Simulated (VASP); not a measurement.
Set up this calculation in VASP 6.6.1, as the native input.

```
Task                   : relaxation of the atoms
Functional             : PBE
Dispersion             : D3(BJ)
Potentials or basis    : VASP PAW PBE potentials, release 64 (Si, S)
Cutoff                 : 520 eV
k mesh                 : 12 × 12 × 1
Occupations            : gaussian, width 0.01 eV
Spin                   : no spin polarisation
Dipole correction      : yes
Further INCAR settings : ALGO = Normal; EDIFF = 1e-06; IBRION = 2; EDIFFG = -0.01; NSW = 60
```

The structure of SiS2 lies in POSCAR:

```
SiS2
1.0
    3.4415807818      0.0000000000      0.0000000000
   -1.7207903909      2.9804963863      0.0000000000
    0.0000000000      0.0000000000     32.0000000000
Si S
1 2
Direct
    0.0000000000      0.0000000000      0.5000000000
    0.3333333333      0.6666666667      0.5454562487
    0.3333333333      0.6666666667      0.4545437513
```

The cell was built by a generator and needn't be a form met in nature.

The cell isn't the ideal one: biaxial strain +0.070, atoms relaxed.

One way to write it, as run:

INCAR

```
SYSTEM = SiS2
ALGO     = Normal         ! electronic algorithm
DIPOL    = 0.5 0.5 0.500
EDIFF    = 1E-6           ! SCF threshold, eV
EDIFFG   = -0.01          ! ionic threshold
ENCUT    = 520            ! plane-wave cutoff, eV
GGA      = PE             ! functional
IBRION   = 2              ! ionic algorithm
IDIPOL   = 3            
ISIF     = 2              ! what is computed and relaxed
ISMEAR   = 0              ! smearing method
IVDW     = 12             ! dispersion correction
LASPH    = .True.         ! aspherical terms in the spheres
LCHARG   = .False.        ! write CHGCAR
LDIPOL   = .True.       
LREAL    = .False.        ! projectors in reciprocal space
LWAVE    = .False.        ! write WAVECAR
NELM     = 100            ! most SCF steps
NSW      = 60             ! ionic steps
PREC     = Accurate       ! precision mode
SIGMA    = 0.01           ! smearing width, eV
```

KPOINTS

```
k-points
0
Gamma
  12 12 1
  0 0 0
```

Potentials or basis: VASP PAW PBE potentials, release 64 (Si, S).

Run with:

```console
$ cat potpaw_PBE.64/Si/POTCAR potpaw_PBE.64/S/POTCAR > POTCAR
$ mpirun -np 1 vasp_std > vasp.out
```

Results of the run:

```json
{
  "Energy gained by relaxing": "0.4 meV/atom",
  "Ionic steps": "2",
  "Band gap on the k mesh": "0.31 eV, indirect (least direct gap 0.54 eV)",
  "Dispersion energy per atom": "-0.223 eV"
}
```

It took 66 s on 1 thread of Intel(R) Xeon(R) 6975P-C (Granite Rapids) (shared host), peak memory 0.48 GiB.
